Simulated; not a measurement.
(110) slab of zincblende InAs, 19.4 Å thick as cut, bare faces

PAW, plane waves, no spin–orbit coupling unless named; atoms relaxed with PBEsol, the curve by HSE06. The curve holds the local part of the PAW potentials, so its shape inside matter depends on the files.

```
CELL_PARAMETERS angstrom
3.04367 -3.04367 0.00000
0.00000 0.00000 6.08734
-22.88890 -22.88890 0.00000
ATOMIC_POSITIONS crystal
In 0.99891 0.01465 0.73587
In 0.99890 0.00888 0.46701
In 0.99955 0.93685 0.21608
In 0.99869 0.01101 0.60036
In 0.99905 0.00908 0.33475
In 0.49858 0.50947 0.66462
In 0.49911 0.51076 0.39902
In 0.49889 0.43714 0.78330
In 0.49887 0.50897 0.53237
In 0.49907 0.51433 0.26348
As 0.99862 0.25756 0.66727
As 0.99909 0.26074 0.40070
As 0.99881 0.22928 0.80710
As 0.99886 0.25921 0.53343
As 0.99910 0.26345 0.26813
As 0.49871 0.76100 0.59866
As 0.49908 0.75718 0.33210
As 0.49890 0.76382 0.73126
As 0.49890 0.75914 0.46593
As 0.49945 0.72904 0.19227
```

Planar mean of the electrostatic potential energy along the normal, from the vacuum level:

(z (Å), v (eV)): (0.00, 0.00), (0.29, 0.00), (0.72, 0.00), (1.01, 0.00), (1.29, 0.00), (1.73, 0.00), (2.01, 0.00), (2.30, 0.00), (2.73, 0.00), (3.02, 0.00), (3.31, -0.01), (3.74, -0.02), (4.03, -0.05), (4.32, -0.11), (4.75, -0.35), (5.04, -0.78), (5.32, -1.78), (5.75, -3.69), (6.04, -4.39), (6.33, -6.03), (6.76, -8.49), (7.05, -8.15), (7.34, -7.19), (7.77, -7.19), (8.06, -8.64), (8.34, -9.25), (8.78, -8.50), (9.06, -7.52), (9.35, -5.65), (9.78, -4.01), (10.07, -5.82), (10.36, -7.63), (10.79, -8.50), (11.08, -8.52), (11.37, -7.38), (11.80, -4.31), (12.08, -5.06), (12.37, -7.36), (12.80, -8.59), (13.09, -8.44), (13.38, -7.79), (13.81, -4.85), (14.10, -4.18), (14.39, -6.06), (14.82, -8.28), (15.11, -8.54), (15.39, -8.43), (15.83, -6.09), (16.11, -4.24), (16.40, -5.08), (16.83, -8.10), (17.12, -8.55), (17.41, -8.44), (17.84, -6.99), (18.13, -4.78), (18.41, -4.21), (18.85, -7.15), (19.13, -8.27), (19.42, -8.56), (19.85, -8.05), (20.14, -6.06), (20.43, -4.27), (20.86, -6.41), (21.15, -8.24), (21.44, -8.58), (21.87, -8.04), (22.16, -6.73), (22.44, -4.59), (22.87, -4.75), (23.16, -6.83), (23.45, -8.17), (23.88, -9.13), (24.17, -9.09), (24.46, -7.77), (24.89, -6.91), (25.18, -7.69), (25.46, -8.55), (25.90, -6.93), (26.18, -4.96), (26.47, -3.96), (26.90, -2.44), (27.19, -1.10), (27.48, -0.50), (27.91, -0.15), (28.20, -0.07), (28.49, -0.03), (28.92, -0.01), (29.20, 0.00), (29.49, 0.00), (29.92, 0.00), (30.21, 0.00), (30.50, 0.00), (30.93, 0.00), (31.22, 0.00), (31.51, 0.00), (31.94, 0.00), (32.23, 0.00)

Question: How far below the vacuum level do the top filled and the lowest empty level lie, by each functional?

Answer: PBEsol: 4.83 and 4.55 eV (gap 0.29 eV, a 6×4×1 mesh); HSE06: 5.22 and 4.28 eV (gap 0.93 eV, a 4×3×1 mesh). Either level can be a surface state and not a band edge of the crystal.

Timing: 4 timed runs behind this (inputs of 2 to 20 atoms) took 0.9 s to 3.7 min of wall time each, on 7 to 8 threads of Arm Neoverse V2 (where recorded), plus one NVIDIA GB300 GPU for 2 of the runs. Of these: PBEsol single point (2 atoms), 0.9 s on 7 threads; HSE06 single point (2 runs, 2 to 20 atoms), 49 s to 3.7 min each on 7 to 8 threads, plus one NVIDIA GB300 GPU for one of the runs. The times give a sense of scale, and aren't a controlled comparison. Some hosts were shared, so the times are rough. The program was a development build.
